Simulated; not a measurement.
# NaNbSe2: the cost of one run

Program: an electronic-structure code. Level of theory: DFT PBE, scalar-relativistic, plane waves, PAW. These are calculated values, not measurements.

## (1) Starting point

Symmetry: P6_3/mmc, No. 194, hexagonal system. Conventional cell: a = 3.476 Å, b = 3.476 Å, c = 15.366 Å, α = 90.00°, β = 90.00°, γ = 120.00°. Around Na (site symmetry -3m) lie 6 Se at 2.95 Å. Around Nb (site symmetry -6m2) lie 6 Se at 2.61 Å. Around Se (site symmetry 3m) lie 3 Nb at 2.61 Å and 3 Na at 2.95 Å.

Structure file:

```
Na Nb Se
1.0
     3.47600    0.00000    0.00000
    -1.73800    3.01030    0.00000
     0.00000    0.00000   15.36600
Na Nb Se
2 2 4
Direct
  0.00000 0.00000 0.00000
  0.00000 0.00000 0.50000
  0.00000 0.00000 0.25000
  0.00000 0.00000 0.75000
  0.33333 0.66667 0.14100
  0.66667 0.33333 0.64100
  0.33333 0.66667 0.35900
  0.66667 0.33333 0.85900
```

Source of the structure: the Crystallography Open Database.

(A quick probe on a coarse mesh, which set the mesh and smearing, is not shown.)

## (3) Relaxing cell and atoms

input.yaml reads:

```yaml
crystal:
  lattice:
    - [3.4759981365, 0.0, 0.0]
    - [-1.7379990683, 3.0103026897, 0.0]
    - [0.0, 0.0, 15.366]
  atoms:
    - { symbol: Na, position: [0.0, 0.0, 0.0] }
    - { symbol: Na, position: [0.0, 0.0, 0.5] }
    - { symbol: Nb, position: [0.0, 0.0, 0.25] }
    - { symbol: Nb, position: [0.0, 0.0, 0.75] }
    - { symbol: Se, position: [0.3333333333, 0.6666666667, 0.141] }
    - { symbol: Se, position: [0.6666666667, 0.3333333333, 0.641] }
    - { symbol: Se, position: [0.3333333333, 0.6666666667, 0.359] }
    - { symbol: Se, position: [0.6666666667, 0.3333333333, 0.859] }
basis:
  ecutwfc: 420
kpoints:
  mp_grid: { grid: [12, 12, 4] }
hamiltonian:
  xc: pbe
scf:
  occupations: { method: gaussian, width: 0.02 }
output:
  forces: true
  stress: true
  eigenvalues: true
relax:
  adjacent_minimum: "off"
  f_tol: 0.005
  max_steps: 80
  cell: { stress_tol: 0.05 }
```

What time and memory should one allow on 1 thread of an x86-64 CPU, shared host?

About 3.3 min, with a peak of 0.77 GiB.
